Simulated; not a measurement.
**CsCl-type TbSe**

Method: PBE, scalar-relativistic; collinear spin; PAW, 420 eV, 10×10×10 k-mesh, Gaussian smearing of 0.05 eV; PAW files: the program's generated set soft_2.

```xyz
2
Lattice="3.5975 0.0000 0.0000 0.0000 3.5975 0.0000 0.0000 0.0000 3.5975" Properties=species:S:1:pos:R:3 pbc="T T T"
Tb    0.0000    0.0000    0.0000
Se    1.7988    1.7988    1.7988
```

This is a trial structure; measured cells of the compound in the Crystallography Open Database are in space group Fm-3m (rock salt).

Magnetic state: ferromagnetic, site spin moments Tb 5.88 μB.

Question: Which orbitals carry the states at the Fermi level, and how many states are there?

Answer: Within 0.1 eV of it: Tb 4f 74 %, Tb 5d 23 % (shares among the projected shells; no valence p shell of Tb is among them). The density of states at the Fermi level is about 4.5 states/eV per cell, averaged over 0.3 eV.

Density of states (tetrahedra, averaged over 0.4 eV; states/eV per cell of 2 atoms; energy in eV from the Fermi level; projections on Löwdin-orthogonalised atomic orbitals, summed over sites):

```tsv
E	total	Tb 4f down	Tb 4f up	Se 4p	Tb 5d up	Tb 5d down
-5.65	0.7	0.0	0.0	0.4	0.1	0.1
-5.25	2.2	0.0	0.1	1.4	0.3	0.2
-4.85	2.3	0.0	0.2	1.4	0.2	0.3
-4.45	4.5	0.0	3.1	1.0	0.1	0.1
-4.05	10.8	0.0	9.5	0.9	0.1	0.1
-3.65	3.3	0.0	2.0	1.0	0.1	0.1
-3.25	3.4	0.0	2.2	0.9	0.1	0.1
-2.85	1.8	0.0	0.2	1.1	0.1	0.1
-2.45	2.3	0.1	0.1	1.8	0.2	0.2
-2.05	0.7	0.0	0.0	0.5	0.1	0.0
-1.65	0.1	0.0	0.0	0.1	0.0	0.0
-1.25	0.0	0.0	0.0	0.0	0.0	0.0
-0.85	0.2	0.0	0.0	0.0	0.2	0.0
-0.45	1.6	1.0	0.0	0.0	0.5	0.1
-0.05	5.1	3.8	0.0	0.1	0.8	0.2
0.35	6.4	5.4	0.0	0.1	0.4	0.3
0.75	7.6	6.5	0.0	0.1	0.2	0.7
1.15	1.2	0.4	0.0	0.1	0.2	0.5
1.55	1.4	0.1	0.0	0.1	0.7	0.3
1.95	2.1	0.0	0.0	0.1	1.3	0.2
2.35	2.2	0.0	0.0	0.1	0.9	0.7
2.75	2.5	0.0	0.0	0.1	0.4	1.4
3.15	1.9	0.0	0.0	0.2	0.5	0.8
3.55	1.5	0.0	0.0	0.2	0.6	0.4
3.95	1.6	0.0	0.0	0.3	0.7	0.4
4.35	2.0	0.0	0.0	0.4	0.8	0.6
4.75	1.9	0.0	0.0	0.4	0.6	0.6
5.15	2.1	0.0	0.0	0.4	0.4	0.8
```

Without a U the open 4f shell is pinned at the Fermi level, an artefact: in the real crystal it splits into occupied and empty levels away from it, and its large orbital moment is missing here. For elements this heavy, spin–orbit coupling would shift levels and gaps; it isn't included here. The run wasn't fully tested for a lower electronic state. The order of the orbitals lowers the symmetry, along an axis that is one of several equivalent ones. Site moments are of spin, integrated over atomic spheres. No antiparallel order was tried.

A lower state of the open shells can't be excluded, and forces and pressures are less sure for it.

Timing: the run behind this (2 atoms in its input, 2 SCF iterations) took 21 s of wall time on 2 threads of Arm Neoverse V2, with a peak memory of 0.62 GiB. The command was `dft run input.yaml --threads 2 --pin off --max-ram 2662MiB --backend cpu --events-out ev --progress --plain --runs-dir out`. The host was shared, and the program was a development build.
